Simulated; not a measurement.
## LaNi from its elements: all-electron against pseudopotential results

```
CELL_PARAMETERS angstrom
1.93370 -5.44881 0.00000
1.93370 5.44881 0.00000
0.00000 0.00000 4.37881
ATOMIC_POSITIONS crystal
La 0.86581 0.13419 0.75000
La 0.13419 0.86581 0.25000
Ni 0.57372 0.42628 0.75000
Ni 0.42628 0.57372 0.25000
```

The cell comes from a relaxation on PAW files under the same functional, begun from a database entry that needn't be the ground state.

Level of theory: DFT with PBE, scalar-relativistic, in the program; a Γ-centred 10×10×8 k mesh, Fermi–Dirac smearing of 0.05 eV, no spin polarisation. LAPW: all electrons, basis error target 0.5 meV/atom; PAW: frozen-core files, cutoff 420 eV; crystal datasets: all electrons, by PAW datasets that the program makes for each cell.

The elements are taken as La dhcp, Ni fcc, each relaxed on PAW files under the same functional and computed by the same method as the compound; zero-point and thermal terms are left out.

Spin polarisation is left out, though a magnetic state may lie lower. Spin–orbit coupling is left out, which matters for the heavy atoms.

Question: Give the formation energy by each method, with the residual pressure at this cell and the LAPW gap.

Answer: 

```
          method  ΔE(formation) (eV/atom)  P at this cell (GPa)  gap (eV)
            LAPW                   -0.322                  0.01      0.00
             PAW                   -0.323                  0.00         –
crystal datasets                   -0.322                  0.01         –
```

Question: Give the LAPW value for one formula unit in kJ/mol.

Answer: -0.322 eV/atom × 2 atoms × 96.485 kJ/(mol·eV) = -62.1 kJ/mol, at zero temperature and without zero-point motion.

Timing: 3 timed runs behind this (inputs of 4 atoms) took 12 s to 1.9 min of wall time each, on 2 threads of Intel Xeon Platinum 8488C (Sapphire Rapids). Launch command: `dft run input.yaml --threads 2 --pin off --max-ram 6144MiB --backend cpu --events-out ev --progress --plain --runs-dir out`. The hosts were shared, so the times are rough. The program was a development build.
